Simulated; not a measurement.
**Structure relaxation of Nb2Cl**

Level of theory: DFT PBE, scalar-relativistic, plane waves, PAW.

The start puts Nb2Cl on the sites of a reported ZrH2 cell (I4/mmm, No. 139), with Cl in place of Zr, Nb in place of H, at a guessed volume.

The final relaxation ran on this input, with the default PAW datasets:

```yaml
crystal:
  lattice:
    - [-2.1714444367, 2.1714444367, 2.8179157053]
    - [2.1714444367, -2.1714444367, 2.8179157053]
    - [2.1714444367, 2.1714444367, -2.8179157053]
  atoms:
    - { symbol: Nb, position: [0.75, 0.25, 0.5] }
    - { symbol: Nb, position: [0.25, 0.75, 0.5] }
    - { symbol: Cl, position: [0.0, 0.0, 0.0] }
basis:
  ecutwfc: 420
kpoints:
  mp_grid: { grid: [16, 16, 16] }
hamiltonian:
  xc: pbe
scf:
  occupations: { method: gaussian, width: 0.1 }
output:
  forces: true
  stress: true
  eigenvalues: true
relax:
  adjacent_minimum: "off"
  f_tol: 0.01
  max_steps: 80
  cell: { stress_tol: 0.05 }
```

Launched as:

```bash
dft run input.yaml --threads 1 --pin off --max-ram 2560MiB --backend cpu --events-out ev --progress --plain --runs-dir out
```

Time: 31 s on 1 thread of AMD EPYC 9R45 96-Core Processor (Zen 5), on a shared host, peak memory 0.62 GiB.

The program printed at the end:

```
SCF converged after 7 iterations
Free energy (F): -10181.522155 eV
Harris-Foulkes:  -10181.522155 eV  (|F-HF|=3.64e-12)
Internal energy: -10181.502203 eV  (E = F + TS)
E sigma→0 (E₀):  -10181.512179 eV
Entropy (-TS):   -0.019952 eV (-6.651 meV/atom)
Fermi energy:    16.207857 eV
--- Per-component energies (eV) ---
  E_band       = -166.853560
  E_kinetic    = 955.884902
  E_local      = -1780.073115  (includes V_loc(G=0)·N_el)
  E_nonlocal   = 272.592917
  E_hartree    = 573.123655
  E_xc         = -457.856116
  E_vxc        = -547.954083  (∫ρ·V_xc dr)
  E_paw        = -6807.524158  (= ΣΔE_a)
  E_vpaw       = -213.551589  (= ΣTr[D̂ρ^β])
  E_aug_tail   = 0.000100  (compensation charges beyond the density's cutoff)
  E_ewald      = -2937.650387
  E_smearing   = -0.019952  (= −TS)
  E_closure    = 0.000000  (closes the sum)
  Σ components = -10181.522155   (vs F -10181.522155, Δ=0.00e0)
--- Forces (eV/Å), atoms counted from 1 ---
  atom   1  Nb     0.00000000     0.00000000     0.00000000
  atom   2  Nb     0.00000000     0.00000000     0.00000000
  atom   3  Cl     0.00000000     0.00000000     0.00000000
  max |Σ_I F_I| component: 6.94e-18 eV/Å
--- Stress (GPa, compression-positive) ---
       -0.010191       0.000000       0.000000
        0.000000      -0.010191       0.000000
        0.000000       0.000000       0.028688
  P = ⅓ Tr σ = 0.0028 GPa (0.028 kbar)
--- Relaxed structure (3 steps of the walk, 3 accepted, 1 SCFs on fresh bases) ---
  F+E_penalty+E_count = -10181.52215504 eV   max|allowed force component| = 7.517e-18 eV/Å   (the final SCF, on the basis selected at the relaxed cell)
  cell:  # Å, volume = 52.9520 Å³
    - [-2.167863, 2.167863, 2.816816]
    - [2.167863, -2.167863, 2.816816]
    - [2.167863, 2.167863, -2.816816]
  atoms:
    - { symbol: Nb, position: [0.75, 0.250000, 0.5] }
    - { symbol: Nb, position: [0.250000, 0.75, 0.5] }
    - { symbol: Cl, position: [0.000000, 0.000000, 0.000000] }
```

Absolute energies hang on the potentials; compare differences alone.

The result has space group I4/mmm (No. 139). Nb is coordinated by 4 Cl at 2.59 Å, 2 Nb at 2.82 Å and 4 Nb at 3.07 Å; Cl has 8 Nb at 2.59 Å.

Against the elements it lies at 0.83 eV/atom. Formation energies are uncorrected and refer to the elements' standard structures at the same level (Cl₂ as a molecule).

For metals, differences of a few meV/atom aren't resolved.

Symmetry constrained the relaxation, so the result can be a saddle point.